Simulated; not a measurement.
# Structure optimisation: tungsten, hcp

These are results of an electronic-structure code, DFT, RPBE, plane waves (420 eV) with PAW, scalar-relativistic, not measurements. The PAW files were generated under PBE, with cores re-solved for the functional.

k-point mesh 13×13×7, Fermi-Dirac smearing 0.1 eV, no spin polarisation. Cell and atoms relax.

Starting structure:

```cif
data_structure
_symmetry_space_group_name_H-M 'P 1'
_symmetry_Int_Tables_number 1
_cell_length_a 2.8194
_cell_length_b 2.8194
_cell_length_c 4.6041
_cell_angle_alpha 90.000
_cell_angle_beta 90.000
_cell_angle_gamma 120.000
_cell_volume 31.69
loop_
_atom_site_label
_atom_site_type_symbol
_atom_site_fract_x
_atom_site_fract_y
_atom_site_fract_z
_atom_site_occupancy
W1 W 0.33333 0.66667 0.25000 1
W2 W 0.66667 0.33333 0.75000 1
```

**Question.** The pressure at the start is 14.6 GPa. By how much does the volume change?

**Answer.** From 15.85 to 16.74 Å³ per atom, 5.7 %. The final cell has a = 2.788 Å, c = 4.974 Å (c/a = 1.784).

**Question.** How much energy does the relaxation gain?

**Answer.** 97.1 meV per atom.

The RPBE relaxation behind this (2 atoms in its input) needed 7.5 s on 2 threads (processor not recorded). The program was a development build.
